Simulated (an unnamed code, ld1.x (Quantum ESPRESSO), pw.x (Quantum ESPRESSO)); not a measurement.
C: does the ultrasoft potential hold in the solid?

ld1.x (Quantum ESPRESSO) 7.5 input, shortened:

```
&input
   title='C', zed=6., rel=1, dft='PW', iswitch=3,
   config='[He] 2s2 2p2 3d-2'
 /
 &inputp
   pseudotype=3, tm=.true., lloc=-1, rcloc=1.95,
   nlcc=.false.,
   which_augfun='PSQ', rmatch_augfun_nc=.true.
 /
6
2S  1  0   2.00   0.00  1.30  1.45  0.0
2S  1  0   0.00   0.10  1.30  1.45  0.0
2P  2  1   2.00   0.00  2.45  3.10  0.0
2P  2  1   0.00   4.55  2.45  3.10  0.0
3D  3  2  -2.00   0.20  2.60  2.80  0.0
3D  3  2  -2.00   2.00  2.60  2.80  0.0
 &test
   configts(1)='2s2 2p2'
 /
```

Atomic tests: cutoffs needed: 10 Ry and 18 Ry (the cutoffs (Ry, on a coarse ladder) from which the occupation-weighted sum of valence levels, in a spherical-Bessel basis at the reference potential, stays within 10 and 1 mRy of its value at 400 Ry); ghost test: no extra level below or beside the all-electron valence levels (s, p, d, f tested) (spherical-Bessel basis up to 400 Ry, 20 bohr box); configuration tests: 1 of 9 tests not solved or not reliable.

Crystal test: fcc C in pw.x 7.5, no spin, 18³ k-points, Fermi–Dirac smearing 0.01 Ry, cutoffs 40/320 Ry. The reference is all-electron LAPW (unnamed code) with the same functional, mesh and smearing; V0 and B0 come from Birch–Murnaghan fits to the pressures at five volumes. Errors are pseudo minus all-electron; Δ is the rms difference of the E(V) curves that follow from these fits, minima aligned, over ±6 % about the mean V0. Mesh and smearing are coarse, so the numbers serve the comparison and aren't converged zero-temperature values; the lattice is a test structure that the element need not adopt.

All-electron: a0 = 3.017 Å (V0 = 6.86 Å³/atom), B0 = 179.7 GPa.

How far does the potential miss the all-electron equation of state?

converged, but broken (pressure over 100 GPa off). The pressure does not cross zero within the volumes sampled, so no fit is given. The largest radius (3.10 bohr) exceeds half the bond length (2.03 bohr), so the spheres overlap, which is one possible source of error among others. Atomic configuration tests: 1 of 9 tests not solved or not reliable. A pressure error of this size marks a broken potential; the numbers have no physical meaning.

```
V (Å³/atom)  P all-electron (GPa)  P pseudo (GPa)
      6.669                  5.47          246.24
      6.845                  0.53          226.27
      7.020                 -3.87          208.06
      7.196                 -7.78          191.39
      7.371                -11.27          176.10
```

At the middle volume, how do free energy and pressure move when the wave cutoff is lowered (ecutrho held at 320 Ry)?

```json
{"cutoff (Ry)": "18", "shift of F (meV/atom)": "+11.3", "shift of P (GPa)": "-0.82"}
{"cutoff (Ry)": "24", "shift of F (meV/atom)": "+3.6", "shift of P (GPa)": "-0.30"}
{"cutoff (Ry)": "32", "shift of F (meV/atom)": "+0.4", "shift of P (GPa)": "-0.07"}
```

The run at the middle volume (195 k-points, 7 iterations) took about 10 s on one core of a shared host (Intel(R) Xeon(R) Platinum 8488C, 96 threads, 744 GiB, load 38).
